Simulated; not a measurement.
Structure: In3Sb2N, ordered on the zincblende lattice (P3m1) with 6 atoms a cell, at its r2SCAN minimum. The symmetry is P3m1 (No. 156, trigonal); a = 4.261 Å, c = 10.726 Å in the conventional setting, 28.10 Å³ an atom. N is surrounded by 4 In at 2.14–2.50 Å; Sb is surrounded by 4 In at 2.74–2.86 Å; Sb is surrounded by 4 In at 2.77–2.79 Å; In is surrounded by 3 N at 2.50 Å and 1 Sb at 2.86 Å; In is surrounded by 4 Sb at 2.74–2.79 Å; In is surrounded by 1 N at 2.14 Å and 3 Sb at 2.77 Å.

```cif
data_structure
_symmetry_space_group_name_H-M 'P3m1'
_symmetry_Int_Tables_number 156
_cell_length_a 4.2605
_cell_length_b 4.2605
_cell_length_c 10.7256
_cell_angle_alpha 90.000
_cell_angle_beta 90.000
_cell_angle_gamma 120.000
_cell_volume 168.61
loop_
_atom_site_label
_atom_site_type_symbol
_atom_site_symmetry_multiplicity
_atom_site_Wyckoff_symbol
_atom_site_fract_x
_atom_site_fract_y
_atom_site_fract_z
_atom_site_occupancy
N1 N 1 a 0.00000 0.00000 0.99862 1
Sb1 Sb 1 b 0.33333 0.66667 0.30854 1
Sb2 Sb 1 c 0.66667 0.33333 0.68114 1
In1 In 1 b 0.33333 0.66667 0.04172 1
In2 In 1 c 0.66667 0.33333 0.42106 1
In3 In 1 a 0.00000 0.00000 0.79893 1
```

The questions ask for values computed with a PAW code on this geometry. These are computed values for a non-magnetic cell that may be hypothetical; none is a measurement.

Given (12×12×4 mesh): r2SCAN gives no gap: the lowest nominally empty band dips 0.63 eV below the top of the last filled one (its bottom at Γ–M (0.40 of the way from Γ), the top at Γ), so the cell is a metal or semimetal at this level.

(1) Estimate the gap with PBE on 12×12×4.

(2) How does the gap change from r2SCAN to PBE+SOC (12×12×4)?

(3) What do these levels agree on?

Results:

(1) PBE gives no gap: the lowest nominally empty band dips 0.62 eV below the top of the last filled one (its bottom at Γ–M (0.40 of the way from Γ), the top at Γ), so the cell is a metal or semimetal at this level.

(2) PBE+SOC gives no gap: the lowest nominally empty band dips 0.35 eV below the top of the last filled one (its bottom at Γ–M (0.40 of the way from Γ), the top at Γ), so the cell is a metal or semimetal at this level. Spin-orbit coupling itself accounts for +0.264 eV.

(3) No level opens a gap, but no hybrid is among them, and semilocal functionals can close a real gap.

Only the levels marked +SOC include spin-orbit coupling.

Where an edge lies off the special points, it is a point of the mesh or the k point where a search put PBE's edge or least direct gap, reused for the other functionals, whose own edges may lie a little apart.

Run times: 5 timed runs behind this (inputs of 6 atoms) took 15 to 82 s of wall time each (median 18 s), on 4 threads of Intel Xeon Platinum 8488C (Sapphire Rapids). For example: PBE band structure, 15 s; PBE relaxation, 17 s; r2SCAN single point, 18 s; r2SCAN relaxation, 30 s. Launch command: `dft run input.yaml --threads 4 --pin off --max-ram 6451MiB --backend cpu --events-out ev --progress --plain --runs-dir out`. The times give a sense of scale, and aren't a controlled comparison. The hosts were shared, so the times are rough. The program was a development build.
